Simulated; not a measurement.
## Is this TiRu₂O₆ structure stable?

The structure comes from a generated guess, relaxed at this level; another structure or a mixture of phases may lie lower.

Level of theory: DFT PBE, scalar-relativistic, plane waves, PAW. Plane waves to 420 eV, a 12×12×8 mesh through Γ for the 9-atom cell and 0.10 eV Gaussian smearing; no spin polarisation.

```yaml
crystal:
  lattice:
    - [7.16177, -1.52513, 0.00000]
    - [7.16177, 1.52513, 0.00000]
    - [-0.32370, 0.00000, 4.75337]
  atoms:
    - { symbol: Ti, position: [0.00000, 0.00000, 0.50000] }
    - { symbol: Ru, position: [0.34469, 0.34469, 0.96568] }
    - { symbol: Ru, position: [0.65531, 0.65531, 0.03432] }
    - { symbol: O, position: [0.43639, 0.43639, 0.67178] }
    - { symbol: O, position: [0.76777, 0.76777, 0.81345] }
    - { symbol: O, position: [0.09546, 0.09546, 0.82647] }
    - { symbol: O, position: [0.90454, 0.90454, 0.17353] }
    - { symbol: O, position: [0.23223, 0.23223, 0.18655] }
    - { symbol: O, position: [0.56361, 0.56361, 0.32822] }
```

Energies over the elements count from the elements' standard structures at the same level (O₂ as a molecule), with no fitted energy shifts.

**Question.** These tests were run: energy against the elements; phonons at Γ. What do they show?

**Answer.**

```tsv
test	result
energy against the elements	−1.56 eV/atom
phonons at Γ	imaginary modes down to 150i cm⁻¹
```

It fails one test: phonons at Γ. So it isn't even a local minimum.

The run for the phonons used a 12×12×8 k mesh and Fermi–Dirac smearing of 0.15 eV.

Wall-clock times, where recorded: PBE single point (9 atoms), 14 s; PBE cell relaxation (2 runs, 9 atoms), 69 to 81 s each; PBE phonon run, 16 min. They ran on 4 threads of Arm Neoverse V2. Launch command: `dft run input.yaml --threads 4 --pin off --max-ram 8192MiB --backend cpu --events-out ev --progress --plain --runs-dir out`. The times give a sense of scale, and aren't a controlled comparison. The hosts were shared, and the program was a development build.
